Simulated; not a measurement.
## Br started at a second open point in rocksalt LiBr, 65 atoms, charge −1

Method: unnamed code, DFT, HSE06, PAW, plane waves.

The input as it was run:

```yaml
crystal:
  lattice:
    - [10.822628, 0.000000, 0.000000]
    - [0.000000, 10.822628, 0.000000]
    - [0.000000, 0.000000, 10.822628]
  atoms:
    - { symbol: Br, position: [0.249426, 0.991508, 0.993242] }
    - { symbol: Br, position: [0.251108, 0.001327, 0.500858] }
    - { symbol: Br, position: [0.251039, 0.499163, 0.002901] }
    - { symbol: Br, position: [0.211616, 0.537736, 0.539344] }
    - { symbol: Br, position: [0.750114, 0.000033, 0.001787] }
    - { symbol: Br, position: [0.758819, 0.991164, 0.502040] }
    - { symbol: Br, position: [0.758626, 0.500527, 0.993134] }
    - { symbol: Br, position: [0.748375, 0.498766, 0.500521] }
    - { symbol: Br, position: [0.991974, 0.249020, 0.993293] }
    - { symbol: Br, position: [0.001727, 0.250707, 0.500854] }
    - { symbol: Br, position: [0.000442, 0.749719, 0.001786] }
    - { symbol: Br, position: [0.991541, 0.758448, 0.502036] }
    - { symbol: Br, position: [0.499583, 0.250639, 0.002846] }
    - { symbol: Br, position: [0.538103, 0.211241, 0.539315] }
    - { symbol: Br, position: [0.500920, 0.758218, 0.993156] }
    - { symbol: Br, position: [0.499165, 0.747978, 0.500525] }
    - { symbol: Br, position: [0.991941, 0.991543, 0.250668] }
    - { symbol: Br, position: [0.000517, 0.000108, 0.751331] }
    - { symbol: Br, position: [0.001677, 0.499183, 0.252433] }
    - { symbol: Br, position: [0.991597, 0.500508, 0.760159] }
    - { symbol: Br, position: [0.499598, 0.001276, 0.252435] }
    - { symbol: Br, position: [0.500905, 0.991221, 0.760134] }
    - { symbol: Br, position: [0.537575, 0.537154, 0.213031] }
    - { symbol: Br, position: [0.499245, 0.498843, 0.749823] }
    - { symbol: Br, position: [0.212743, 0.212347, 0.213800] }
    - { symbol: Br, position: [0.251085, 0.250683, 0.749798] }
    - { symbol: Br, position: [0.251073, 0.748071, 0.252419] }
    - { symbol: Br, position: [0.249360, 0.758345, 0.760094] }
    - { symbol: Br, position: [0.748446, 0.250665, 0.252437] }
    - { symbol: Br, position: [0.758723, 0.248955, 0.760075] }
    - { symbol: Br, position: [0.758581, 0.758183, 0.250638] }
    - { symbol: Br, position: [0.749841, 0.749426, 0.751207] }
    - { symbol: Br, position: [0.375769, 0.375401, 0.378039] }
    - { symbol: Li, position: [0.000631, 0.000218, 0.001935] }
    - { symbol: Li, position: [0.000054, 0.999668, 0.500442] }
    - { symbol: Li, position: [0.000028, 0.498836, 0.001470] }
    - { symbol: Li, position: [0.989817, 0.506365, 0.507993] }
    - { symbol: Li, position: [0.499244, 0.999614, 0.001463] }
    - { symbol: Li, position: [0.506775, 0.989429, 0.507970] }
    - { symbol: Li, position: [0.506789, 0.506385, 0.991084] }
    - { symbol: Li, position: [0.505808, 0.505398, 0.507330] }
    - { symbol: Li, position: [0.243894, 0.243493, 0.991688] }
    - { symbol: Li, position: [0.245195, 0.244782, 0.506717] }
    - { symbol: Li, position: [0.251206, 0.750098, 0.001397] }
    - { symbol: Li, position: [0.243291, 0.759627, 0.507951] }
    - { symbol: Li, position: [0.750519, 0.250804, 0.001407] }
    - { symbol: Li, position: [0.760009, 0.242888, 0.507936] }
    - { symbol: Li, position: [0.749892, 0.749487, 0.001793] }
    - { symbol: Li, position: [0.750321, 0.749930, 0.500298] }
    - { symbol: Li, position: [0.244016, 0.990185, 0.245141] }
    - { symbol: Li, position: [0.251272, 0.999622, 0.751816] }
    - { symbol: Li, position: [0.245752, 0.504507, 0.246797] }
    - { symbol: Li, position: [0.243163, 0.506432, 0.761253] }
    - { symbol: Li, position: [0.750461, 0.999601, 0.252498] }
    - { symbol: Li, position: [0.749870, 0.000095, 0.751074] }
    - { symbol: Li, position: [0.759750, 0.506228, 0.244594] }
    - { symbol: Li, position: [0.750329, 0.498580, 0.751747] }
    - { symbol: Li, position: [0.990585, 0.243613, 0.245153] }
    - { symbol: Li, position: [0.000027, 0.250875, 0.751826] }
    - { symbol: Li, position: [0.999988, 0.750074, 0.252503] }
    - { symbol: Li, position: [0.000500, 0.749477, 0.751081] }
    - { symbol: Li, position: [0.504836, 0.245420, 0.246721] }
    - { symbol: Li, position: [0.506841, 0.242762, 0.761225] }
    - { symbol: Li, position: [0.506649, 0.759342, 0.244604] }
    - { symbol: Li, position: [0.498986, 0.749937, 0.751749] }
  symmetry: { detect: false }
kpoints:
  mp_grid: { grid: [1, 1, 1], shift: [0.25, 0.25, 0.25] }
hamiltonian:
  xc: hse06
total_charge: -1
scf:
  occupations: { method: fermi_dirac, width: 0.01 }
output:
  forces: true
  eigenvalues: true
  populations: true
  charged_corrections: { epsilon: 13 }
  eigenstates: { kpoints: [[0.25, 0.25, 0.25]], e_range: [-6.0, 6.0], localisation: true }
```

Command:

```sh
dft run in.yaml --threads 8 --pin off --max-ram 13300MiB --runs-dir r --events-out ev --progress --plain
```

Output (machine lines and repeated set-up lines are left out; […] marks rows cut from tables):

```
Pseudopotentials: kind: paw
Functional definition: HSE06
  parameter a = 0.25
  parameter omega = 0.11/bohr
  exchange = pbe_x - a*pbe_x_sr(omega) + a*exact_x_sr(omega)
  correlation = pbe_c
Crystal: 65 atoms, lattice volume = 1267.647 Å³
Basis set: ecut = 420 eV, 24837 PW (Γ), exchange–correlation on 150×150×150 points (8 copies of the dense FFT grid, shifted against one another)
Bands: 229, of which v1, the nominal top of the filled ones, is band 164 counted from 1 (163 counted from 0)
Symmetry: 1 space group operations
k-points: 1
Non-local potential: Br, projectors of the file, l = 0: 2, l = 1: 2, l = 2: 2
Non-local potential: Li, projectors of the file, l = 0: 3, l = 1: 2, l = 2: 1
PAW form: soft (Blöchl's): semilocal exchange-correlation on the pseudo side does not see the compensation charge
PAW frozen core: Br, regenerated for the run's functional, and the local potential with it (the file was generated under x = pbe(κ = 0.804, μ = 0.2195149727645171), c = pbe(β = 0.06672455060314922))
PAW one-centre angular grid: Br, 110 points (default); XC on 64 Gauss nodes
PAW one-centre angular grid: Li, 110 points (default); XC on 96 Gauss nodes
Initial density: superposition of atomic densities (neutral atoms scaled as one to the charged cell's electrons: chi_scale 0, normalization atom), corrected by the library's trained network
Initial wavefunctions: pseudopotential atomic-orbital guess
Functional: x = pbe(κ = 0.804, μ = 0.2195149727645171), c = pbe(β = 0.06672455060314922), warm-up for x = pbe(κ = 0.804, μ = 0.2195149727645171) + 0.25 (exact − pbe) at short range (hse, ω = 0.20786987370883472 Å⁻¹), c = pbe(β = 0.06672455060314922); HSE06 as pw.x's `hse` composes it (authors' and Libxc's form: `xc: wpbeh`)
SCF iter   1: F=—  HF=-98486.036183 eV  |F-HF|=—  |Δ(HF+E_count)|=         —  Δρ=2.79e-3  dr2=1.31e-1  ethr=1.77e-3  ⟨swp⟩=13.0  Hψ=1280  notcnv=0
preconditioner: auto → none  [insulator: Δε(μ)=4.629 eV  Ē_g=11.884 eV  σ=0.010 eV  W_gap=1.00  n_scr=250 (ndim 8)  ℏωp=16.9 eV  f_vac=0.000  D(μ)=0.00/eV (n_scr^D=0)]
iter 2 solved again at ethr=2.94e-6 eV; its pass at ethr=3.98e-5 eV (dr2=9.65e-3 eV) is discarded
SCF iter   2: F=—  HF=-98486.000177 eV  |F-HF|=—  |Δ(HF+E_count)|=   3.60e-2  Δρ=8.47e-4  dr2=9.69e-3  ethr=2.94e-6  ⟨swp⟩=7.0  Hψ=1211  notcnv=0
SCF iter   3: F=—  HF=-98485.998548 eV  |F-HF|=—  |Δ(HF+E_count)|=   1.63e-3  Δρ=3.41e-4  dr2=3.22e-3  ethr=2.94e-6  ⟨swp⟩=7.0  Hψ=720  notcnv=0
SCF iter   4: F=-98485.997746 eV  HF=-98485.997837 eV  |F-HF|=9.09e-5  |Δ(HF+E_count)|=   7.11e-4  Δρ=1.64e-4  dr2=3.18e-4  ethr=9.81e-7  ⟨swp⟩=6.0  Hψ=654  notcnv=0
SCF 1 stopped early in 4 iterations: F = -98485.997746 eV  dr2 = 3.18e-4
  greatest PAW one-centre occupation: 1.000 electrons in one spin orbital (limit 2), on the Li atom at site 40 (counted from 0), in its partial waves of l = 0
Initial density: handed on by an earlier stage of this run
Initial wavefunctions: those handed on with the density
Functional: x = pbe(κ = 0.804, μ = 0.2195149727645171) + 0.25 (exact − pbe) at short range (hse, ω = 0.20786987370883472 Å⁻¹), c = pbe(β = 0.06672455060314922); HSE06 as pw.x's `hse` composes it (authors' and Libxc's form: `xc: wpbeh`)
Exchange kernel: α = 0.2500, screened, ω = 0.2079 Å⁻¹, Wigner–Seitz truncation, v(0) = 941.5060 eV·Å³, q-mesh 1×1×1, nearest image of the exchange supercell L = 10.82 Å, pair-density grid 45×45×45, without the augmentation charges, whose exchange is taken in its separable form (sized by the pseudopotential files, 75×75×75 at the most)
Frozen-core exchange: fock
SCF iter   1: F=—  HF=-98555.279908 eV  |F-HF|=—  |Δ(HF+E_count)|=         —  Δρ=3.21e-3  dr2=8.28e-2  ethr=9.69e-7  ⟨swp⟩=11.0  Hψ=1305  notcnv=0
preconditioner: auto → none  [insulator: Δε(μ)=5.753 eV  Ē_g=13.537 eV  σ=0.010 eV  W_gap=1.00  n_scr=250 (ndim 8)  ℏωp=16.9 eV  f_vac=0.000  D(μ)=0.00/eV (n_scr^D=0)]
SCF iter   2: F=—  HF=-98555.254011 eV  |F-HF|=—  |Δ(HF+E_count)|=   2.59e-2  Δρ=1.52e-3  dr2=2.30e-2  ethr=9.69e-7  ⟨swp⟩=4.0  Hψ=620  notcnv=0
SCF iter   3: F=—  HF=-98555.246907 eV  |F-HF|=—  |Δ(HF+E_count)|=   7.10e-3  Δρ=1.28e-4  dr2=5.03e-3  ethr=9.69e-7  ⟨swp⟩=3.0  Hψ=627  notcnv=0
SCF iter   4: F=—  HF=-98555.304946 eV  |F-HF|=—  |Δ(HF+E_count)|=   5.80e-2  Δρ=2.64e-4  dr2=1.28e-3  ethr=1.97e-7  ⟨swp⟩=5.0  Hψ=872  notcnv=0
SCF iter   5: F=—  HF=-98555.304597 eV  |F-HF|=—  |Δ(HF+E_count)|=   3.48e-4  Δρ=5.62e-5  dr2=8.15e-5  ethr=1.97e-7  ⟨swp⟩=3.0  Hψ=505  notcnv=0
SCF iter   6: F=—  HF=-98555.305222 eV  |F-HF|=—  |Δ(HF+E_count)|=   6.25e-4  Δρ=3.98e-5  dr2=4.11e-5  ethr=7.82e-9  ⟨swp⟩=4.0  Hψ=667  notcnv=0
SCF iter   7: F=-98555.305220 eV  HF=-98555.305213 eV  |F-HF|=6.64e-6  |Δ(HF+E_count)|=   8.71e-6  Δρ=4.91e-6  dr2=1.08e-6  ethr=7.82e-9  ⟨swp⟩=3.0  Hψ=502  notcnv=0
SCF 2 stopped early in 7 iterations: F = -98555.305220 eV  dr2 = 1.08e-6
  Residual-converged pass: ⟨swp⟩=4.0  Hψ=645  notcnv=0  max |occ|·‖R‖ = 3.3e-6 eV (tolerance 6.7e-6 eV)  dr2=1.08e-6  dr2_onsite=2.52e-8  max |Δocc| = 0.0e0
  greatest PAW one-centre occupation: 0.999 electrons in one spin orbital (limit 2), on the Li atom at site 40 (counted from 0), in its partial waves of l = 0
hybrid outer 1: dexx = +6.573e-2 eV, tail = 7.24e-5 eV
SCF iter   1: F=—  HF=-98555.309303 eV  |F-HF|=—  |Δ(HF+E_count)|=         —  Δρ=1.88e-5  dr2=3.78e-6  ethr=1.10e-7  ⟨swp⟩=7.0  Hψ=745  notcnv=0
preconditioner: auto → none  [insulator: Δε(μ)=5.751 eV  Ē_g=13.535 eV  σ=0.010 eV  W_gap=1.00  n_scr=250 (ndim 8)  ℏωp=16.9 eV  f_vac=0.000  D(μ)=0.00/eV (n_scr^D=0)]
SCF iter   2: F=—  HF=-98555.309302 eV  |F-HF|=—  |Δ(HF+E_count)|=   5.70e-7  Δρ=6.04e-6  dr2=1.92e-7  ethr=1.03e-9  ⟨swp⟩=3.0  Hψ=498  notcnv=0
SCF iter   3: F=—  HF=-98555.309303 eV  |F-HF|=—  |Δ(HF+E_count)|=   8.16e-7  Δρ=2.19e-6  dr2=7.87e-8  ethr=3.80e-11  ⟨swp⟩=6.0  Hψ=692  notcnv=0
SCF iter   4: F=-98555.309303 eV  HF=-98555.309303 eV  |F-HF|=1.41e-9  |Δ(HF+E_count)|=   1.31e-8  Δρ=4.12e-7  dr2=3.82e-9  ethr=2.33e-11  ⟨swp⟩=3.0  Hψ=502  notcnv=0
SCF 3 converged in 4 iterations: F = -98555.309303 eV  dr2 = 3.82e-9
  Residual-converged pass: ⟨swp⟩=3.0  Hψ=408  notcnv=0  max |occ|·‖R‖ = 2.4e-6 eV (tolerance 2.5e-6 eV)  dr2=3.70e-9  dr2_onsite=1.98e-10  max |Δocc| = 0.0e0
hybrid outer 2: dexx = +1.219e-6 eV, tail = 1.69e-8 eV, Δε = 6.78e-4 eV (about 9.27e-6 eV left of the loop's levels), ΔF = 2.14e-3 eV/Å (tail 5.24e-4)
NSCF: frozen V_eff on 1 k-points
hybrid SCF converged: 2 outer / 11 inner (+4 warm-up), last move |dexx| = 1.22e-6 eV, tail = 1.69e-8 eV
Stability not checked: this state was not tested for a lower state beside it, because the functional holds exact exchange (a hybrid, or Hartree-Fock), whose exchange loop this test does not read (fock_operator; see scf.lower_state_search)
Free energy (F): -98555.309303 eV
Harris-Foulkes:  -98555.309303 eV  (|F-HF|=1.41e-9)
Internal energy: -98555.309303 eV  (E = F + TS)
E sigma→0 (E₀):  -98555.309303 eV
Fermi energy:    5.862495 eV
--- Per-component energies (eV) ---
  E_band       = -3646.852056
  E_kinetic    = 5159.418677
  E_local      = -9835.069404  (includes V_loc(G=0)·N_el)
  E_nonlocal   = 1256.877914
  E_hartree    = 2522.579055
  E_xc         = -7196.802878
  E_vxc        = -3156.516326  (∫ρ·V_xc dr)
  E_exx        = -809.112902  (= α·E_x^exact, valence–valence)
  E_paw        = -75989.245157  (= ΣΔE_a)
  E_vpaw       = -498.496646  (= ΣTr[D̂ρ^β])
  E_aug_tail   = 0.000506  (compensation charges beyond the density's cutoff)
  E_ewald      = -13651.968912
  E_core_change = -11.986187  (= ΣΔE_core)
  E_smearing   = -0.000000  (= −TS)
  E_closure    = -0.000014  (closes the sum)
  E_deformation_potential = -11.318879  (in the stress; not in F)
  Σ components = -98555.309303   (vs F -98555.309303, Δ=0.00e0)
--- Forces (eV/Å), atoms counted from 1 ---
  atom   1  Br    -0.00472372    -0.00192661    -0.00117841
  atom   2  Br    -0.00628018     0.00091587     0.00327384
  atom   3  Br    -0.00658168     0.00394949     0.00497540
  atom   4  Br    -0.03561203     0.03535988     0.03222028
  atom   5  Br    -0.00220459    -0.00014590    -0.00104154
  atom   6  Br     0.00156519    -0.00168238     0.01046194
  atom   7  Br     0.00785910     0.00536954    -0.00647732
  atom   8  Br    -0.00023451     0.00651120     0.00578427
  atom   9  Br    -0.00511756    -0.00468539    -0.00386223
  atom  10  Br     0.00091780    -0.00610798     0.00355146
  atom  11  Br    -0.00052343    -0.00262944    -0.00071599
  atom  12  Br    -0.00116117     0.00085717     0.01047712
  atom  13  Br     0.00345404    -0.00678480     0.00621239
  atom  14  Br     0.03582958    -0.03578543     0.03264166
  atom  15  Br     0.00599113     0.00788963    -0.00746099
  atom  16  Br     0.00644416    -0.00053677     0.00571329
  atom  17  Br    -0.00058512    -0.00048672    -0.00517877
  atom  18  Br    -0.00201419    -0.00134112    -0.00118667
  atom  19  Br     0.00336999     0.00291997    -0.00693449
  atom  20  Br    -0.00489053     0.00650190     0.00275905
  atom  21  Br     0.00226513     0.00394208    -0.00736380
  atom  22  Br     0.00697279    -0.00601707     0.00337583
  atom  23  Br     0.02765053     0.02754497    -0.02282626
  atom  24  Br     0.00470722     0.00513804    -0.00330307
  atom  25  Br    -0.02130533    -0.02323342    -0.02296648
  atom  26  Br    -0.00500023    -0.00457133    -0.00140539
  atom  27  Br    -0.00504608    -0.00130866    -0.00548282
  atom  28  Br    -0.00523793     0.00228401     0.00101813
  atom  29  Br    -0.00080406    -0.00471963    -0.00632674
  atom  30  Br     0.00386230    -0.00531779     0.00199573
  atom  31  Br    -0.00074572    -0.00084401    -0.00639160
  atom  32  Br     0.00116911     0.00185183    -0.00061755
  atom  33  Br    -0.00486962    -0.00366870    -0.02211083
  atom  34  Li    -0.00031362    -0.00033425    -0.00046252
  atom  35  Li    -0.00710668    -0.00714821     0.00003014
  atom  36  Li    -0.00715518     0.00008969    -0.00715643
  atom  37  Li     0.01949161     0.00543654     0.00490822
  atom  38  Li    -0.00002825    -0.00712389    -0.00726961
  atom  39  Li     0.00533056     0.01956900     0.00495760
  atom  40  Li     0.00373213     0.00372927     0.01884427
  atom  41  Li    -0.00105519    -0.00103517    -0.00069905
  atom  42  Li    -0.00487035    -0.00508183     0.01784671
  atom  43  Li     0.00225172     0.00221353    -0.00080292
  atom  44  Li    -0.00023721     0.00644957    -0.00674513
  atom  45  Li    -0.00542545    -0.01899634     0.00489357
  atom  46  Li     0.00667116    -0.00024714    -0.00703324
  atom  47  Li    -0.01911254    -0.00531737     0.00495023
  atom  48  Li     0.00076778     0.00078974    -0.00048095
  atom  49  Li     0.00690472     0.00690429     0.00011345
  atom  50  Li    -0.00567382     0.01706470    -0.00538027
  atom  51  Li    -0.00027710    -0.00674224     0.00735141
  atom  52  Li     0.00241419    -0.00210384     0.00314674
  atom  53  Li    -0.00402963     0.00392550    -0.01788241
  atom  54  Li     0.00696691    -0.00682248    -0.00018454
  atom  55  Li     0.00075129    -0.00069354     0.00097560
  atom  56  Li    -0.01770700     0.00467649    -0.00454621
  atom  57  Li     0.00709646     0.00004575     0.00736635
  atom  58  Li     0.01678708    -0.00569903    -0.00523079
  atom  59  Li    -0.00697370    -0.00034831     0.00754232
  atom  60  Li    -0.00670188     0.00690115    -0.00020415
  atom  61  Li    -0.00067338     0.00071193     0.00088978
  atom  62  Li    -0.00181583     0.00203700     0.00335158
  atom  63  Li     0.00387076    -0.00397612    -0.01792899
  atom  64  Li     0.00459425    -0.01774293    -0.00462925
  atom  65  Li     0.00004258     0.00719246     0.00750878
  max |Σ_I F_I| component: 2.43e-3 eV/Å
--- Charged-cell corrections in eV (Makov–Payne, q = -1.000 e, ε = 13.000) ---
  F (periodic)     = -98555.309303  (uncorrected; the corrections below are reported, never added to it)
  E_corr1          = +0.145195  (monopole, q²α_M/2εL)
  F Makov-Payne    = -98555.164109  (F + E_corr1; no measured alignment; for a localised charge, not one spread in a band: unchecked)
--- Band table (eV) ---
  k-point 0: bands = ["-45.4584", "-45.4581", "-45.4554", "-45.4522", "-45.3872", "-45.3868", "-45.3857", "-45.3842", "-45.3835", "-45.3834", "-45.3827", "-45.3824", "-45.3821", "-45.3814", "-45.3814", "-45.3809", "-45.2608", "-45.2604", "-45.2584", "-45.2550", "-45.2546", "-45.2545", "-45.2539", "-45.2527", "-45.2526", "-45.2516", "-45.2509", "-45.2495", "-45.2492", "-45.2477", "-45.2458", "-45.2 …
--- Löwdin populations: 65 sites ---
  site symbol       q [e]
     0     Br      7.5707
     1     Br      7.5635
     2     Br      7.5636
     3     Br      7.5947
     4     Br      7.5728
     5     Br      7.5705
     6     Br      7.5705
     7     Br      7.5634
     8     Br      7.5707
     9     Br      7.5635
    10     Br      7.5728
    11     Br      7.5705
    12     Br      7.5636
    13     Br      7.5947
    14     Br      7.5705
    15     Br      7.5634
    16     Br      7.5708
    17     Br      7.5729
    18     Br      7.5637
    19     Br      7.5705
    20     Br      7.5637
    21     Br      7.5705
    22     Br      7.5945
    23     Br      7.5634
    24     Br      7.5954
    25     Br      7.5631
    26     Br      7.5632
    27     Br      7.5709
    28     Br      7.5632
    29     Br      7.5709
    30     Br      7.5710
    31     Br      7.5728
    32     Br      7.5447
    33     Li      2.3732
    34     Li      2.3791
    35     Li      2.3790
    36     Li      2.3807
    37     Li      2.3790
    38     Li      2.3807
    39     Li      2.3808
    40     Li      2.3682
    41     Li      2.3801
    42     Li      2.3679
    43     Li      2.3790
    44     Li      2.3802
    45     Li      2.3790
    46     Li      2.3802
    47     Li      2.3732
    48     Li      2.3789
    49     Li      2.3800
    50     Li      2.3790
    51     Li      2.3675
    52     Li      2.3802
    53     Li      2.3791
    54     Li      2.3731
    55     Li      2.3802
    56     Li      2.3788
    57     Li      2.3800
    58     Li      2.3790
    59     Li      2.3790
    60     Li      2.3731
    61     Li      2.3675
    62     Li      2.3803
    63     Li      2.3802
    64     Li      2.3788
  spilling = 0.006403 (of n_electrons = 328.000000)
```

Total energies depend on the potentials used, so only differences within one code and one set of settings carry meaning.

The atoms are those of an earlier PBEsol relaxation. One k point and one spin start were run, so the state needn't be the lowest, and an added charge can sit in a band of the host.

Time: 93 s of wall time on a shared host.

Hardware used: 8 threads of Intel Xeon 6975P-C. The machine was shared, and the unnamed code was a development build.
